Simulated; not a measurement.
TiAs:

```
CELL_PARAMETERS angstrom
3.19461 0.00000 0.00000
0.00000 3.19461 0.00000
0.00000 0.00000 3.19461
ATOMIC_POSITIONS crystal
Ti 0.50000 0.50000 0.50000
As 0.00000 0.00000 0.00000
```

The cell was built by a generator and needn't be a form met in nature.

Base run:

- Program: an electronic-structure code
- Functional: RPBE
- Potentials or basis: built-in PAW
- Cutoff: 420 eV
- Density cutoff: 1680 eV
- k mesh: 8 × 8 × 8
- Occupations: fermi-dirac, width 0.05 eV
- Spin: no spin polarisation

Its results: band gap on the k mesh none (metal or under the smearing width); pressure 2.7 GPa.

**Question.** The run is repeated on the same cell with these changes: functional from RPBE to PBEsol. What comes out?

**Answer.** Band gap on the k mesh none (metal or under the smearing width); pressure -5.2 GPa.

PBEsol binds more tightly than RPBE, so the same cell stands under less pressure.

Caveats: the PAW data sets come from PBE, with cores solved anew for the run's functional, which leaves a small shift of forces and pressure; the potentials were made for another functional, which shifts forces and pressure (some runs).

Not every run made on this cell is shown here.

Wall time of the runs with 2 atoms in the input: RPBE band structure, 2.2 s; PBEsol band structure, 4.7 s. They ran on 2 threads of Intel Xeon at 2.7 GHz. Each time covers all that its run computed. The hosts were shared, so the times are rough. The program was a development build.
